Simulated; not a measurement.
Method: DFT PBE, scalar-relativistic, plane waves, PAW. All cells share a 420 eV cutoff and Γ-centred k meshes spaced at most about 0.3 Å⁻¹ (about 0.25 or finer for metals, 2π included). Collinear spin in cells that started with moments and kept them past the coarse steps, no spin elsewhere.

All energies are static (0 K, no zero-point motion).

Two forms of MnSi4 were relaxed alike.

A. (site moments Mn 0.8 μB)

```
CELL_PARAMETERS angstrom
-2.29252 2.29252 3.67144
2.29252 -2.29252 3.67144
2.29252 2.29252 -3.67144
ATOMIC_POSITIONS crystal
Mn 0.00000 0.00000 0.00000
Si 0.69046 0.69046 0.00000
Si 0.50000 0.00000 0.50000
Si 0.00000 0.50000 0.50000
Si 0.30954 0.30954 0.00000
```

B. (site moments Mn 1.1 μB)

```
CELL_PARAMETERS angstrom
-2.64939 2.64939 2.64939
2.64939 -2.64939 2.64939
2.64939 2.64939 -2.64939
ATOMIC_POSITIONS crystal
Mn 0.00000 0.00000 0.00000
Si 0.50000 0.50000 0.50000
Si 0.00000 0.00000 0.50000
Si 0.00000 0.50000 0.00000
Si 0.50000 0.00000 0.00000
```

Question: Which is lower in energy, and by how much?

Answer: B is lower, by 0.35 eV/atom. A has space group I4/mmm (No. 139), 15.4 Å³/atom and no gap on its mesh; B has space group Im-3m (No. 229), 14.9 Å³/atom and no gap. Counting Si atoms around Mn (those within 1.25 times the shortest such distance or 1.15 times the sum of covalent radii), A has Mn 6 and B has Mn 8. The denser one is the lower, and pressure would at first widen the difference. Even the lower one lies +0.11 eV/atom against the reference forms of the elements (uncorrected), so neither is stable at this level. In A, around Mn lie 6 Si at 2.27–2.29 Å; around Si on a site of symmetry 4mm lie 1 Mn at 2.27 Å and 5 Si at 2.69–2.80 Å; around Si on a site of symmetry mmm lie 2 Mn at 2.29 Å and 4 Si at 2.69 Å. In B, around Mn lie 8 Si at 2.29 Å; around Si lie 2 Mn at 2.29 Å and 6 Si at 2.65 Å. Both come from invented guesses.

Another magnetic order may lie lower. Cells relaxed within their symmetry can be saddle points.

Run times: of two of the runs behind this (PBE cell relaxation; inputs of 5 atoms), the shorter took 99 s of wall time and the longer 7.6 min, on one thread of AMD EPYC 7571. Launch command: `dft run input.yaml --threads 1 --pin off --max-ram 2560MiB --backend cpu --events-out ev --progress --plain --runs-dir out`. The hosts were shared with other jobs. The program was a development build.
